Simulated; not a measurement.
The calculation used DFT PBE, scalar-relativistic, plane waves, PAW. All cells share a 420 eV cutoff and Γ-centred k meshes spaced about 0.3 Å⁻¹ or finer (0.25 for metals, 2π included). No spin polarisation.

These are static total energies at zero pressure.

Two relaxed structures of Sb2TeO5:

A.

```cif
data_structure
_symmetry_space_group_name_H-M 'Cmcm'
_symmetry_Int_Tables_number 63
_cell_length_a 4.1996
_cell_length_b 13.7206
_cell_length_c 12.1498
_cell_angle_alpha 90.000
_cell_angle_beta 90.000
_cell_angle_gamma 90.000
_cell_volume 700.09
loop_
_atom_site_label
_atom_site_type_symbol
_atom_site_symmetry_multiplicity
_atom_site_Wyckoff_symbol
_atom_site_fract_x
_atom_site_fract_y
_atom_site_fract_z
_atom_site_occupancy
Sb1 Sb 8 f 0.00000 0.15399 0.47519 1
Te1 Te 4 c 0.50000 0.29083 0.25000 1
O1 O 8 f 0.50000 0.38860 0.36574 1
O2 O 8 f 0.50000 0.20259 0.47917 1
O3 O 4 c 0.00000 0.27431 0.25000 1
```

B.

```cif
data_structure
_symmetry_space_group_name_H-M 'P1'
_symmetry_Int_Tables_number 1
_cell_length_a 4.0734
_cell_length_b 6.0674
_cell_length_c 6.4433
_cell_angle_alpha 110.595
_cell_angle_beta 107.838
_cell_angle_gamma 95.377
_cell_volume 138.23
loop_
_atom_site_label
_atom_site_type_symbol
_atom_site_symmetry_multiplicity
_atom_site_Wyckoff_symbol
_atom_site_fract_x
_atom_site_fract_y
_atom_site_fract_z
_atom_site_occupancy
Sb1 Sb 1 a 0.69103 0.42166 0.07823 1
Sb2 Sb 1 a 0.04080 0.92588 0.00666 1
Te1 Te 1 a 0.08303 0.16455 0.59069 1
O1 O 1 a 0.13275 0.28837 0.14109 1
O2 O 1 a 0.55227 0.98999 0.02769 1
O3 O 1 a 0.20912 0.93266 0.34364 1
O4 O 1 a 0.87662 0.92066 0.67218 1
O5 O 1 a 0.91436 0.57375 0.88362 1
```

Question: Which is lower in energy, and by how much?

Answer: A is lower, by 118 meV/atom. A has space group Cmcm (No. 63), 21.9 Å³/atom and a gap of 1.96 eV on its mesh; B has space group P1 (No. 1), 17.3 Å³/atom and a gap of 1.11 eV. Counting O atoms around Sb and Te (those within 1.25 times the shortest such distance or 1.15 times the sum of covalent radii; a plus sign parts nearer from farther groups; a slash parts the counts of unlike sites), A has Sb 4, Te 4 and B has Sb 2+2/6, Te 2. In A, around Sb lie 2 O at 2.02–2.04 Å and 2 O at 2.20 Å; Te is surrounded by 2 O at 1.94 Å and 2 O at 2.11 Å; around O on a site of symmetry m lie 1 Te at 1.94 Å and 1 Sb at 2.02 Å; 2 more sites not described. In B, around Sb on its first site lie 2 O at 2.03–2.15 Å and 2 O at 2.51–2.54 Å; Te is surrounded by 2 O at 1.94–1.96 Å; O on its first site has 2 Sb at 2.01–2.03 Å and 1 Sb at 2.54 Å; 5 more sites not described. Both come from trial cells of a structure search.

Weakly bound directions are ill-defined at this level, which has no dispersion term (Cmcm), and this can change margins and order among such cells. These runs have no spin–orbit coupling, which can matter for Sb and Te. Kohn–Sham gaps at this level usually fall short of measured ones. The missing spin–orbit coupling can work the other way here. Cells relaxed within their symmetry can be saddle points.

A is favoured by 118 meV/atom despite being much the less dense structure, and the likely reason is a different distribution of valence electrons. In A the fourfold surroundings of both cations, each with two shorter and two longer bonds, fit Sb(III) and Te(IV) with stereochemically active lone pairs. B looks like an internal redox isomer: one Sb keeps a lopsided, Sb(III)-like environment, while the other sits in a nearly regular octahedron, as expected for Sb(V), and Te has only two close oxygens, which suggests Te(II). The formula balances either way, but Te(II) is uncommon in oxides and readily oxidised, so Sb(V) beside it should be costly. The smaller gap of B fits this picture, since Te(II) lone pairs would probably lie high in the valence band and empty Sb(V) 5s–O 2p antibonding states low in the conduction band. Compression would favour B through its smaller volume, but the ordering at zero pressure doesn't show whether B would become stable against other structures or decomposition.

Timing: of two of the runs behind this (PBE cell relaxation; inputs of 8 to 16 atoms), the shorter took 2.6 min of wall time and the longer 9.3 min, on one thread of Intel Xeon 6975P-C (Granite Rapids). Launch command: `dft run input.yaml --threads 1 --pin off --max-ram 2560MiB --backend cpu --events-out ev --progress --plain --runs-dir out`. The hosts were shared, and the program was a development build.
